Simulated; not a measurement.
MoSe2 in the 3R-MoS2 structure (r2SCAN+rVV10 geometry), in the program:

```
CELL_PARAMETERS angstrom
1.65416 0.95503 6.53312
-1.65416 0.95503 6.53312
0.00000 -1.91005 6.53312
ATOMIC_POSITIONS crystal
Mo 0.99998 0.99998 0.99998
Se 0.41783 0.41783 0.41783
Se 0.24886 0.24886 0.24886
```

G0W0@PBE with 100 empty bands, a screening cutoff of 80 eV and a 4×4×4 mesh (PAW, contour deformation) gives 1.515 eV over the mesh points, from a PBE gap of 1.173 eV; it sums over 123 bands with 105 plane waves in the screening and a wave cutoff of 420 eV. G0W0 here is at a finite number of bands, screening cutoff and k mesh, not at the basis limit. These are computed values for a spin-unpolarised cell that may be hypothetical; none is a measurement.

(1) Estimate the gap with empty bands 232, screening cutoff 140 eV.

(2) Another run gave a Kohn-Sham gap of 1.173 eV and a G0W0 gap of 1.566 eV, summing over 450 bands with 417 plane waves in the screening and a wave cutoff of 420 eV. What was changed?

## Answers

(1) 1.551 eV (+0.036 eV), from a Kohn-Sham gap of 1.173 eV.

(2) Empty bands 427, screening cutoff 210 eV. The counts of bands and plane waves show that both rose or fell; the cutoff follows only within a few eV.

The runs are scalar-relativistic, without spin-orbit coupling.

Time and hardware: 3 timed runs behind this (inputs of 3 atoms) took 2.5 to 22 min of wall time each, on 2 threads (processor not recorded). Launch command: `dft run input.yaml --threads 2 --pin off --max-ram 3686MiB --backend cpu --events-out ev --progress --plain --runs-dir out`. The program was a development build.
